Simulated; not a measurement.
CaF2 built on the fluorite prototype, relaxed with r2SCAN. The symmetry is Fm-3m (No. 225, cubic); a = 5.439 Å in the conventional setting, 13.41 Å³ an atom. Ca is surrounded by 8 F at 2.36 Å; F is surrounded by 4 Ca at 2.36 Å.

The axes x, y and z are those of this cell:
```
CELL_PARAMETERS angstrom
0.00000 2.71959 2.71959
2.71959 0.00000 2.71959
2.71959 2.71959 0.00000
ATOMIC_POSITIONS crystal
Ca 0.00000 0.00000 0.00000
F 0.25000 0.25000 0.25000
F 0.75000 0.75000 0.75000
```

Unstrained: PBE gives an indirect gap of 7.376 eV, from X to Γ; the least direct gap is 7.633 eV at Γ. The r2SCAN gap is indirect, 8.032 eV (X to Γ), below the direct gap of 8.293 eV at Γ. HSE06 gives an indirect gap of 9.449 eV, from X to Γ; the least direct gap is 9.719 eV at Γ. Meshes: PBE 8×8×8, r2SCAN 8×8×8, HSE06 6×6×6. Strains are changes of length per length. After each strain the atoms were relaxed again with r2SCAN within the symmetry that the strain leaves, so tilts or polar shifts that break it weren't tested; points keep the names that they have in the unstrained zone. Calculated for a static, non-magnetic cell.

(1) Apply isotropic -1.0 % on every length. How far does the gap move, against the unstrained cell?

(2) Estimate what uniaxial -5.0 % along x, other directions held does to the gap.

(3) Apply epitaxial +5.0 % in the xy plane, free normal strain -2.43 %. How far does the gap move, against the unstrained cell?

(4) Apply isotropic -4.0 % on every length. How far does the gap move, against the unstrained cell?

(5) Estimate what epitaxial +2.0 % in the xy plane, free normal strain -1.05 % does to the gap.

(6) Order the strained cells by their HSE06 gap, smallest first.
A. isotropic -4.0 % on every length
B. isotropic -1.0 % on every length
C. epitaxial +5.0 % in the xy plane
D. epitaxial +2.0 % in the xy plane
E. uniaxial -5.0 % along x, other directions held

Answers

(1) PBE: the gap goes from 7.376 to 7.560 eV (+0.184 eV). r2SCAN: the gap goes from 8.032 to 8.215 eV (+0.183 eV). HSE06: the gap goes from 9.449 to 9.645 eV (+0.196 eV). The r2SCAN energy rises by 3.5 meV an atom.

(2) PBE: the gap goes from 7.376 to 7.409 eV (+0.033 eV); the X points, equivalent before, split by 312 meV, and the valence top lies at those like (0, 1/2, 1/2). r2SCAN: the gap goes from 8.032 to 8.058 eV (+0.026 eV); the X points, equivalent before, split by 316 meV, and the valence top lies at those like (0, 1/2, 1/2). HSE06: the gap goes from 9.449 to 9.507 eV (+0.058 eV); the X points, equivalent before, split by 308 meV, and the valence top lies at those like (0, 1/2, 1/2). The r2SCAN energy rises by 19.4 meV an atom.

(3) PBE: the gap goes from 7.376 to 6.572 eV (-0.804 eV); the X points, equivalent before, split by 252 meV, and the valence top lies at those like (1/2, 1/2, 0). r2SCAN: the gap goes from 8.032 to 7.222 eV (-0.810 eV); the X points, equivalent before, split by 245 meV, and the valence top lies at those like (1/2, 1/2, 0). HSE06: the gap goes from 9.449 to 8.622 eV (-0.827 eV); the X points, equivalent before, split by 251 meV, and the valence top lies at those like (1/2, 1/2, 0). The r2SCAN energy rises by 37.1 meV an atom.

(4) PBE: the gap goes from 7.376 to 8.148 eV (+0.772 eV). r2SCAN: the gap goes from 8.032 to 8.803 eV (+0.771 eV). HSE06: the gap goes from 9.449 to 10.271 eV (+0.822 eV). The r2SCAN energy rises by 62.3 meV an atom.

(5) PBE: the gap goes from 7.376 to 7.068 eV (-0.308 eV); the X points, equivalent before, split by 168 meV, and the valence top lies at those like (1/2, 1/2, 0). r2SCAN: the gap goes from 8.032 to 7.723 eV (-0.309 eV); the X points, equivalent before, split by 169 meV, and the valence top lies at those like (1/2, 1/2, 0). HSE06: the gap goes from 9.449 to 9.133 eV (-0.316 eV); the X points, equivalent before, split by 164 meV, and the valence top lies at those like (1/2, 1/2, 0). The r2SCAN energy rises by 6.2 meV an atom.

(6) C (8.62 eV), D (9.13 eV), E (9.51 eV), B (9.65 eV), A (10.27 eV).

The meshes of the hybrids are coarse, so their gaps aren't converged to the digits shown.

Wall-clock times with 3 atoms in the input: PBE single point (6 runs), 0.75 to 1.4 s each; r2SCAN single point (6 runs), 1.6 to 3 s each; HSE06 single point (6 runs), 22 to 44 s each. They ran on 2 threads of Arm Neoverse V2. Launch command: `dft run input.yaml --threads 2 --pin off --max-ram 2211MiB --backend cpu --events-out ev --progress --plain --runs-dir out`. Each time covers all that its run computed. The hosts were shared, and the program was a development build.
